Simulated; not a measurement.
An input:

```yaml
crystal:
  lattice:
    - [4.0704466057, 0.0, 0.0]
    - [-2.0352233028, 3.5251101653, 0.0]
    - [0.0, 0.0, 2.3095611902]
  atoms:
    - { symbol: Fe, position: [1.0, 0.0, 0.0], spin: 2.612 }
    - { symbol: Fe, position: [0.3333333333, 0.6666666667, 0.5], spin: 2.481 }
    - { symbol: Fe, position: [0.6666666667, 0.3333333333, 0.5], spin: 2.481 }
hamiltonian:
  xc: blyp
  pseudopotentials:
    kind: paw
    paw:
      Fe: "pseudopotentials/Fe.paw"
basis:
  ecutwfc: 420
  fft_grid_basis: typed
kpoints:
  mp_grid: { grid: [10, 10, 15], shift: [0, 0, 0] }
magnetization:
  spin_polarized: true
scf:
  occupations: { method: fermi_dirac, width: 0.05 }
  lower_state_search: "off"
output:
  stress: true
```

Output

```
Engine: dft, aarch64-unknown-linux-gnu
Pseudopotentials: kind: paw
Pseudopotential: Fe, paw, valence charge 16, recommended cutoff 420 eV (normal) 
Functional definition: BLYP
  parameter beta = 0.0042
  parameter a = 0.04918
  parameter b = 0.132
  parameter c = 0.2533
  parameter d = 0.349
  exchange = b88_x(beta = beta)
  correlation = lyp_c(a = a, b = b, c = c, d = d)
Crystal: 3 atoms, lattice volume = 33.139 Å³
Basis set: ecut = 420 eV, 655 PW (Γ), exchange–correlation on 60×60×32 points (8 copies of the dense FFT grid, shifted against one another)
Bands: 34, of which v1, the nominal top of the filled ones, is band 24 counted from 1 (23 counted from 0)
Symmetry: 24 space group operations
Space group: P6/mmm (ITA 191), of the structure as read, at distance tolerance 3.2e-5 Å
Magnetic group: BNS 191.233 (UNI 1463), of the structure as read, at distance tolerance 3.2e-5 Å
k-points: 112 of 1500
Non-local potential: Fe, projectors of the file, l = 0: 3, l = 1: 2, l = 2: 3, l = 3: 1
PAW form: soft (Blöchl's): semilocal exchange-correlation on the pseudo side does not see the compensation charge
PAW frozen core: Fe, regenerated for the run's functional, and the local potential with it (the file was generated under x = pbe(κ = 0.804, μ = 0.2195149727645171), c = pbe(β = 0.06672455060314922))
PAW one-centre angular grid: Fe, 590 points (default); XC on 64 Gauss nodes
Initial density: superposition of atomic densities (chi_scale 0.1, normalization cell)
Starting moments: Σ|m| = 7.574 μB on 3 of 3 sites
Initial wavefunctions: pseudopotential atomic-orbital guess
Functional: x = b88, c = lyp
iter 1 solved again at ethr=1.11e-3 eV; its pass at ethr=3.10e-3 eV (dr2=5.32e-1 eV) is discarded
SCF iter   1: F=—  HF=-13463.401024 eV  |F-HF|=—  |Δ(HF+E_count)|=         —  Δρ=3.68e-2 (↑3.28e-2 ↓3.68e-2)  dr2=5.33e-1  dr2_m=1.93e-1  M=6.617 μB ∫|m|=6.646 μB  β_m=0.30  ethr=1.11e-3  ⟨swp⟩=1.1  Hψ=35458  notcnv=0
SCF iter   2: F=—  HF=-13463.542542 eV  |F-HF|=—  |Δ(HF+E_count)|=   1.42e-1  Δρ=3.03e-2 (↑2.89e-2 ↓3.03e-2)  dr2=6.78e-1  dr2_m=9.21e-2  M=6.599 μB ∫|m|=6.665 μB  β_m=0.30  ethr=1.11e-3  ⟨swp⟩=2.3  Hψ=9916  notcnv=0
...
SCF iter  13: F=—  HF=-13463.717846 eV  |F-HF|=—  |Δ(HF+E_count)|=   1.12e-2  Δρ=1.49e-3 (↑8.23e-4 ↓1.49e-3)  dr2=2.08e-4  dr2_m=3.99e-4  M=6.519 μB ∫|m|=6.709 μB  β_m=0.49  ethr=1.91e-8  ⟨swp⟩=3.6  Hψ=20158  notcnv=0  defer=598
SCF iter  14: F=—  HF=-13463.718160 eV  |F-HF|=—  |Δ(HF+E_count)|=   3.13e-4  Δρ=8.54e-4 (↑8.54e-4 ↓5.84e-4)  dr2=2.58e-4  dr2_m=8.37e-5  M=6.506 μB ∫|m|=6.703 μB  β_m=0.42  ethr=1.91e-8  ⟨swp⟩=2.7  Hψ=14896  notcnv=0  defer=598
SCF iter  15: F=—  HF=-13463.718153 eV  |F-HF|=—  |Δ(HF+E_count)|=   6.57e-6  Δρ=5.24e-4 (↑2.52e-4 ↓5.24e-4)  dr2=8.58e-5  dr2_m=2.36e-5  M=6.509 μB ∫|m|=6.705 μB  β_m=0.38  ethr=1.91e-8  ⟨swp⟩=3.0  Hψ=14018  notcnv=0  defer=598
SCF iter  16: F=—  HF=-13463.718164 eV  |F-HF|=—  |Δ(HF+E_count)|=   1.11e-5  Δρ=3.06e-4 (↑3.06e-4 ↓2.52e-4)  dr2=2.40e-6  dr2_m=2.20e-5  M=6.504 μB ∫|m|=6.700 μB  β_m=0.69  ethr=1.91e-8  ⟨swp⟩=2.0  Hψ=12658  notcnv=0  defer=598
SCF iter  17: F=—  HF=-13463.718182 eV  |F-HF|=—  |Δ(HF+E_count)|=   1.76e-5  Δρ=2.84e-4 (↑2.84e-4 ↓1.55e-4)  dr2=8.29e-6  dr2_m=1.25e-5  M=6.492 μB ∫|m|=6.687 μB  β_m=0.85  ethr=4.99e-9  ⟨swp⟩=2.5  Hψ=12708  notcnv=0  defer=598
SCF iter  18: F=—  HF=-13463.718185 eV  |F-HF|=—  |Δ(HF+E_count)|=   3.49e-6  Δρ=1.60e-4 (↑1.60e-4 ↓1.29e-4)  dr2=1.68e-5  dr2_m=2.29e-6  M=6.486 μB ∫|m|=6.681 μB  β_m=0.89  ethr=4.99e-9  ⟨swp⟩=2.1  Hψ=11953  notcnv=0  defer=598
SCF iter  19: F=—  HF=-13463.718185 eV  |F-HF|=—  |Δ(HF+E_count)|=   5.30e-8  Δρ=6.93e-5 (↑6.93e-5 ↓4.81e-5)  dr2=1.44e-6  dr2_m=5.71e-7  M=6.483 μB ∫|m|=6.677 μB  β_m=0.79  ethr=4.99e-9  ⟨swp⟩=2.0  Hψ=11947  notcnv=0  defer=598
SCF iter  20: F=—  HF=-13463.718185 eV  |F-HF|=—  |Δ(HF+E_count)|=   4.66e-8  Δρ=3.27e-5 (↑3.27e-5 ↓2.71e-5)  dr2=1.09e-6  dr2_m=2.22e-8  M=6.481 μB ∫|m|=6.675 μB  β_m=0.68  ethr=3.01e-9  ⟨swp⟩=2.0  Hψ=9469  notcnv=0  defer=598
SCF iter  21: F=—  HF=-13463.718185 eV  |F-HF|=—  |Δ(HF+E_count)|=   2.63e-8  Δρ=2.58e-5 (↑1.38e-5 ↓2.58e-5)  dr2=5.41e-7  dr2_m=2.60e-8  M=6.481 μB ∫|m|=6.675 μB  β_m=0.55  ethr=2.28e-9  ⟨swp⟩=1.0  Hψ=7043  notcnv=0  defer=598
iter 22 met the thresholds in force, and the SCF goes on: an eigenvalue changes by 1.01 meV, over its tolerance of 0.50 meV (output.eigenvalues, Limitations)
SCF iter  22: F=-13463.718185 eV  HF=-13463.718185 eV  |F-HF|=3.63e-8  |Δ(HF+E_count)|=   1.23e-8  Δρ=7.93e-6 (↑5.20e-6 ↓7.93e-6)  dr2=3.96e-8  dr2_m=5.72e-9  M=6.480 μB ∫|m|=6.675 μB  β_m=0.77  ethr=2.08e-10  ⟨swp⟩=2.6  Hψ=22277  notcnv=0
SCF iter  23: F=-13463.718185 eV  HF=-13463.718185 eV  |F-HF|=3.57e-9  |Δ(HF+E_count)|=   4.35e-9  Δρ=2.56e-6 (↑1.15e-6 ↓2.56e-6)  dr2=3.95e-9  dr2_m=5.20e-10  M=6.480 μB ∫|m|=6.675 μB  ethr=8.26e-11  ⟨swp⟩=2.1  Hψ=21278  notcnv=0
SCF 1 converged in 23 iterations: F = -13463.718185 eV  dr2 = 3.95e-9
SCF converged after 23 iterations
an eigenvalue changed by more than its tolerance at an iteration that met the thresholds in force, so the SCF went on 1 time: the last check found none over its tolerance
Magnetization: 6.4802 μB (27.2401 up, 20.7599 down)
Absolute magnetization: 6.6748 μB (∫|ρ↑−ρ↓|, with the PAW one-centre terms)
Spin contamination: 0.0828 ħ² per cell (⟨S²⟩ above its minimum at these occupations)
Per-site moments (μB) at R_I (Å): [(2.381088841449022, 0.9526939909575002), (2.035255215896823, 0.9526939909575002), (2.0352552158968225, 0.9526939909575002)]
Free energy (F): -13463.718185 eV
Harris-Foulkes:  -13463.718185 eV  (|F-HF|=3.57e-9)
Internal energy: -13463.678812 eV  (E = F + TS)
E sigma→0 (E₀):  -13463.698499 eV
Entropy (-TS):   -0.039374 eV (-13.125 meV/atom)
Fermi energy:    19.738296 eV
--- Per-component energies (eV) ---
  E_band       = -576.783478
  E_kinetic    = 1059.622703
  E_local      = -6134.088409  (includes V_loc(G=0)·N_el)
  E_nonlocal   = 653.181426
  E_hartree    = 2595.833540
  E_xc         = -349.556981
  E_vxc        = -449.241123  (∫ρ·V_xc dr)
  E_paw        = -4131.309490  (= ΣΔE_a)
  E_vpaw       = -897.927751  (= ΣTr[D̂ρ^β])
  E_aug_tail   = 0.002406  (compensation charges beyond the density's cutoff)
  E_ewald      = -7157.393854
  E_core_change = 0.029847  (= ΣΔE_core)
  E_smearing   = -0.039374  (= −TS)
  E_closure    = 0.000000  (closes the sum)
  Σ components = -13463.718185   (vs F -13463.718185, Δ=0.00e0)
--- Stress (GPa, compression-positive) ---
       19.978853       0.000000       0.000000
        0.000000      19.978853       0.000000
        0.000000       0.000000      23.910995
  P = ⅓ Tr σ = 21.2896 GPa (212.896 kbar)
```

The BLYP equation of state behind this (3 atoms in its input) took 17 s (wall time) on 2 threads of Arm Neoverse V1. The host was shared with other jobs. The program was a development build.
